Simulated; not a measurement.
# TiTe2: the cell at several levels of theory

The task here is to estimate one member of a computed series from the others.

Code: an electronic-structure code. PAW datasets, plane waves, zero pressure. The structure was generated, not taken from experiment, and needn't be the ground state; spin polarisation is off.

## The cell

The sheet's in-plane cell has a = 4.451 Å, b = 4.451 Å (γ = 120.0°), and its outermost atoms lie 3.62 Å apart along the normal. Around Ti lie 6 Te at 3.14 Å; around Te lie 3 Ti at 3.14 Å.

As a file:

```
Ti Te
1.0
     4.45123    0.00000    0.00000
    -2.22562    3.85488    0.00000
     0.00000    0.00000   18.00000
Ti Te
1 2
Direct
  0.00000 0.00000 0.50000
  0.33333 0.66667 0.60048
  0.66667 0.33333 0.39952
```
Periodic in the plane only; c spans the vacuum.

The first run:

Input file input.yaml:

```yaml
crystal:
  lattice:
    - [4.45123424, 0.0, 0.0]
    - [-2.22561712, 3.85488193, 0.0]
    - [0.0, 0.0, 18.0]
  atoms:
    - { symbol: Ti, position: [0.0, 0.0, 0.5] }
    - { symbol: Te, position: [0.3333333333, 0.6666666667, 0.6004836524] }
    - { symbol: Te, position: [0.6666666667, 0.3333333333, 0.3995163476] }
  periodic: [true, true, false]
kpoints:
  mp_grid: { grid: [6, 6, 1] }
hamiltonian:
  xc: pbe
scf:
  occupations: { method: fermi_dirac, width: 0.02 }
relax:
  f_tol: 0.005
  cell: {}
output:
  write_density: true
  write_potential: true
  elf: true
  volumetric_format: npy
```

Steps of the session up to this table: Relaxation with PBE; Relaxation with r2SCAN; Relaxation with PBEsol; Relaxation with LDA; Relaxing with HSE06.

One of the session's tables, all rows but one given; the rest of the session is left out.

| level | a (Å) | area (Å²/atom) |
| --- | --- | --- |
| PBE | 3.784 | 4.134 |
| r2SCAN | 3.788 | 4.142 |
| PBEsol | ? | ? |
| LDA | 3.626 | 3.795 |
| HSE06 | 3.775 | 4.114 |

Q: Estimate the row for PBEsol from the others.

**Answer.** a (Å): 3.665; area (Å²/atom): 3.877. In the column «a (Å)» it lies between LDA (3.626) and HSE06 (3.775).

What this shows: From the start to the first minimum the area moved by -27.7 %. LDA gives the smallest cell and r2SCAN the largest; they differ by 9.2 % in area, a mean of 4.5 % in length. LDA's area lies 8.2 % below PBE's. The meshes differ: PBE 6×6×1, r2SCAN 12×12×1, PBEsol 12×12×1, LDA 12×12×1, HSE06 6×6×1.

Limits of these values: Warnings in the runs' records: band table not solved further, slab cell height set, xc potential rough in thin density, filled band counts differ across k points.

Wall times with 3 atoms in the input: LDA relaxation, 5.5 s; PBEsol relaxation, 8.2 s; r2SCAN relaxation, 10 s; PBE relaxation, 18 s; HSE06 relaxation, 1.8 min. They ran on one NVIDIA H100 GPU, with 2 threads of AMD EPYC 7R13 (Zen 3). Each time covers all that its run computed. The hosts were shared with other jobs. The program was a development build.
